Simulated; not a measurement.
Computed with an electronic-structure code, DFT PBE, scalar-relativistic, plane waves, PAW. All cells share a 420 eV cutoff and Γ-centred k meshes spaced about 0.3 Å⁻¹ or finer (0.25 for metals, 2π included). No spin polarisation in the final relaxations.

These are static total energies at zero pressure. All come from trial cells, and lower structures may exist.

Problem. These unrelaxed guesses for Hf4N2O are each relaxed within their symmetry. Order them by the energy at which they end, lowest first.
A.

```
CELL_PARAMETERS angstrom
1.64000 0.94685 11.03333
-1.64000 0.94685 11.03333
0.00000 -1.89371 11.03333
ATOMIC_POSITIONS crystal
Hf 0.87500 0.87500 0.87500
Hf 0.12500 0.12500 0.12500
Hf 0.70830 0.70830 0.70830
Hf 0.29170 0.29170 0.29170
N 0.58330 0.58330 0.58330
N 0.41670 0.41670 0.41670
O 0.00000 0.00000 0.00000
```

B.

```
CELL_PARAMETERS angstrom
3.29082 -4.65129 0.00000
3.29082 4.65129 0.00000
0.00000 0.00000 3.28169
ATOMIC_POSITIONS crystal
Hf 0.23976 0.23976 0.50000
Hf 0.76024 0.76024 0.50000
Hf 0.75651 0.24349 0.00000
Hf 0.24349 0.75651 0.00000
N 0.00000 0.50000 0.50000
N 0.50000 0.00000 0.50000
O 0.00000 0.00000 0.00000
```

C.

```
CELL_PARAMETERS angstrom
3.28000 0.00000 0.00000
-1.64000 2.84056 0.00000
0.00000 0.00000 11.05000
ATOMIC_POSITIONS crystal
Hf 0.66667 0.33333 0.87500
Hf 0.66667 0.33333 0.37500
Hf 0.33333 0.66667 0.12500
Hf 0.33333 0.66667 0.62500
N 0.00000 0.00000 0.75000
N 0.00000 0.00000 0.25000
O 0.00000 0.00000 0.00000
```

D.

```
CELL_PARAMETERS angstrom
1.64000 0.94685 11.03333
-1.64000 0.94685 11.03333
0.00000 -1.89371 11.03333
ATOMIC_POSITIONS crystal
Hf 0.12500 0.12500 0.12500
Hf 0.37500 0.37500 0.37500
Hf 0.87500 0.87500 0.87500
Hf 0.62500 0.62500 0.62500
N 0.75000 0.75000 0.75000
N 0.25000 0.25000 0.25000
O 0.00000 0.00000 0.00000
```

Solution. C (ends in P-3m1, 0 meV/atom), A (ends in R-3m, 14 meV/atom), D (ends in R-3m, 40 meV/atom), B (ends in Cmmm, 54 meV/atom).

For metals, differences of a few meV/atom aren't resolved. Spin–orbit coupling, which can matter for Hf, is left out. Cells relaxed within their symmetry can be saddle points. Some candidate types were left out of the draw beforehand, so a known form may be missing.

Cost: 8 of the runs behind this (PBE cell relaxation; inputs of 7 atoms) took 53 s to 14 min of wall time each (median 2.7 min), on one thread of Arm Neoverse V1. Launch command: `dft run input.yaml --threads 1 --pin off --max-ram 2560MiB --backend cpu --events-out ev --progress --plain --runs-dir out`. The hosts were shared with other jobs. The program was a development build.
